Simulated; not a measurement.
input.yaml

```yaml
crystal:
  lattice:
    - [0.0, 2.0615246516, 2.0615246516]
    - [2.0615246516, 0.0, 2.0615246516]
    - [2.0615246516, 2.0615246516, 0.0]
  atoms:
    - { symbol: Au, position: [0.0, 0.0, 0.0] }
hamiltonian:
  xc: r2scan
  pseudopotentials:
    kind: paw_fr
    paw:
      Au: "pseudopotentials/Au.paw"
basis:
  ecutwfc: 500
  fft_grid_basis: typed
kpoints:
  mp_grid: { grid: [13, 13, 13], shift: [0, 0, 0] }
magnetization:
  noncollinear: true
  spin_orbit: true
scf:
  occupations: { method: fermi_dirac, width: 0.1 }
```

Terminal output

```
Engine: dft, x86_64-unknown-linux-gnu
Pseudopotentials: kind: paw_fr
Pseudopotential: Au, paw_fr, valence charge 19, recommended cutoff 500 eV (meta_gga) 
Functional definition: r2SCAN
  parameter k0 = 0.174
  parameter k1 = 0.065
  parameter a1 = 4.9479
  exchange = r2scan_x(k0 = k0, k1 = k1, a1 = a1)
  correlation = r2scan_c
non-collinear run that drives no moment, with spin-orbit: no starting moment large enough to seed its density (crystal.atoms[].spin), no starting occupations that ask for one, no magnetisation constraint and no magnetic field, so the semilocal B_xc is pinned to zero
Crystal: 1 atoms, lattice volume = 17.522 Å³
Basis set: ecut = 500 eV, 459 PW (Γ), exchange–correlation on 96×96×96 points (64 copies of the dense FFT grid, shifted against one another)
Bands: 28, of which v1, the nominal top of the filled ones, is band 19 counted from 1 (18 counted from 0)
Symmetry: 48 space group operations + 48 with time reversal
Magnetic group: BNS 225.117 (UNI 1619), of the structure as read, at distance tolerance 2.6e-5 Å
k-points: 84 of 2197
Projection manifold: j_resolved (fully-relativistic pseudo-atomic orbitals)
Non-local potential: Au, projectors of the file, l = 0: 3, l = 1: 4, l = 2: 4, l = 3: 2
PAW form: soft (Blöchl's): semilocal exchange-correlation on the pseudo side does not see the compensation charge
PAW frozen core: Au, regenerated for the run's functional (the file was generated under x = pbe(κ = 0.804, μ = 0.2195149727645171), c = pbe(β = 0.06672455060314922))
PAW one-centre angular grid: Au, 590 points (default); XC on 160 Gauss nodes
Initial density: superposition of atomic densities (chi_scale 0.1, normalization cell)
Initial wavefunctions: pseudopotential atomic-orbital guess
Functional: x = r2scan, c = r2scan; τ floored in thin density (d = 2e-4 eV/Å³)
iter 1 solved again at ethr=2.59e-3 eV; its pass at ethr=3.10e-3 eV (dr2=4.93e-1 eV) is discarded
SCF iter   1: F=—  HF=-13138.650055 eV  |F-HF|=—  |Δ(HF+E_count)|=         —  Δρ=5.01e-2  dr2=4.97e-1  dr2_τ=4.22e-3  dr2_m=0.00e0 (ungated)  ethr=2.59e-3  |M|=0.00e0 ∫|m|=0.00e0 μB  |m|>n=0.0e0 m-floor=0.0e0 τ_xc=0.0e0  β_m=0.30  ⟨swp⟩=1.3  Hψ=7259  notcnv=0
SCF iter   2: F=—  HF=-13138.565464 eV  |F-HF|=—  |Δ(HF+E_count)|=   8.46e-2  Δρ=3.35e-2  dr2=2.22e-1  dr2_τ=1.88e-3  dr2_m=0.00e0 (ungated)  ethr=2.59e-3  |M|=0.00e0 ∫|m|=0.00e0 μB  |m|>n=0.0e0 m-floor=0.0e0 τ_xc=0.0e0  β_m=0.58  ⟨swp⟩=1.9  Hψ=1337  notcnv=0
SCF iter   3: F=—  HF=-13138.540077 eV  |F-HF|=—  |Δ(HF+E_count)|=   2.54e-2  Δρ=6.40e-3  dr2=5.96e-3  dr2_τ=1.13e-4  dr2_m=0.00e0 (ungated)  ethr=1.17e-3  |M|=0.00e0 ∫|m|=0.00e0 μB  |m|>n=0.0e0 m-floor=0.0e0 τ_xc=0.0e0  β_m=0.79  ⟨swp⟩=2.5  Hψ=2021  notcnv=0  defer=82
SCF iter   4: F=—  HF=-13138.543544 eV  |F-HF|=—  |Δ(HF+E_count)|=   3.47e-3  Δρ=2.85e-3  dr2=1.47e-3  dr2_τ=2.22e-5  dr2_m=0.00e0 (ungated)  ethr=3.14e-5  |M|=0.00e0 ∫|m|=0.00e0 μB  |m|>n=0.0e0 m-floor=0.0e0 τ_xc=0.0e0  β_m=0.76  ⟨swp⟩=2.0  Hψ=2087  notcnv=0  defer=98
SCF iter   5: F=—  HF=-13138.543147 eV  |F-HF|=—  |Δ(HF+E_count)|=   3.97e-4  Δρ=3.30e-4  dr2=1.72e-5  dr2_τ=3.88e-7  dr2_m=0.00e0 (ungated)  ethr=7.73e-6  |M|=0.00e0 ∫|m|=0.00e0 μB  |m|>n=0.0e0 m-floor=0.0e0 τ_xc=0.0e0  β_m=0.88  ⟨swp⟩=2.2  Hψ=1537  notcnv=0  defer=98
SCF iter   6: F=—  HF=-13138.543138 eV  |F-HF|=—  |Δ(HF+E_count)|=   9.33e-6  Δρ=7.42e-5  dr2=9.19e-7  dr2_τ=7.92e-9  dr2_m=0.00e0 (ungated)  ethr=9.08e-8  |M|=0.00e0 ∫|m|=0.00e0 μB  |m|>n=0.0e0 m-floor=0.0e0 τ_xc=0.0e0  β_m=0.86  ⟨swp⟩=2.6  Hψ=1861  notcnv=0  defer=98
SCF iter   7: F=-13138.543137 eV  HF=-13138.543137 eV  |F-HF|=2.42e-9  |Δ(HF+E_count)|=   2.32e-7  Δρ=5.29e-6  dr2=5.40e-9  dr2_τ=6.17e-11  dr2_m=0.00e0 (ungated)  ethr=5.26e-10  |M|=0.00e0 ∫|m|=0.00e0 μB  |m|>n=0.0e0 m-floor=0.0e0 τ_xc=0.0e0  ⟨swp⟩=3.0  Hψ=2626  notcnv=0
SCF 1 converged in 7 iterations: F = -13138.543137 eV  dr2 = 5.40e-9
SCF converged after 7 iterations
Magnetization: |M| = 0.0000 μB,  M = (+0.0000, +0.0000, +0.0000) μB
Absolute magnetization: 0.0000 μB (∫|m|)
  site 0: m = (+0.0000, +0.0000, +0.0000) μB, |m| = 0.0000 μB  (R = 1.20 Å)
Free energy (F): -13138.543137 eV
Harris-Foulkes:  -13138.543137 eV  (|F-HF|=2.42e-9)
Internal energy: -13138.534138 eV  (E = F + TS)
E sigma→0 (E₀):  -13138.538638 eV
Entropy (-TS):   -0.008999 eV (-8.999 meV/atom)
Fermi energy:    19.894414 eV
--- Per-component energies (eV) ---
  E_band       = -244.901076
  E_kinetic    = 605.122726
  E_local      = -1743.928070  (includes V_loc(G=0)·N_el)
  E_nonlocal   = 62.413572
  E_hartree    = 743.302729
  E_xc         = -218.344343
  E_vxc        = -307.137368  (∫ρ·V_xc dr)
  E_paw        = -9696.648709  (= ΣΔE_a)
  E_vpaw       = -368.947019  (= ΣTr[D̂ρ^β])
  E_aug_tail   = 0.000744  (compensation charges beyond the density's cutoff)
  E_vtau       = 20.972799  (kinetic-family band-sum trace: ∫τ·v_τ [+ j·A + Jᵃ·Aᵃ] dr)
  E_ewald      = -2890.258941
  E_core_change = -0.193846  (= ΣΔE_core)
  E_smearing   = -0.008999  (= −TS)
  E_closure    = 0.000000  (closes the sum)
  Σ components = -13138.543137   (vs F -13138.543137, Δ=0.00e0)
```

Time and hardware: the run behind this took 16 s on one thread (processor not recorded). The program was a development build.
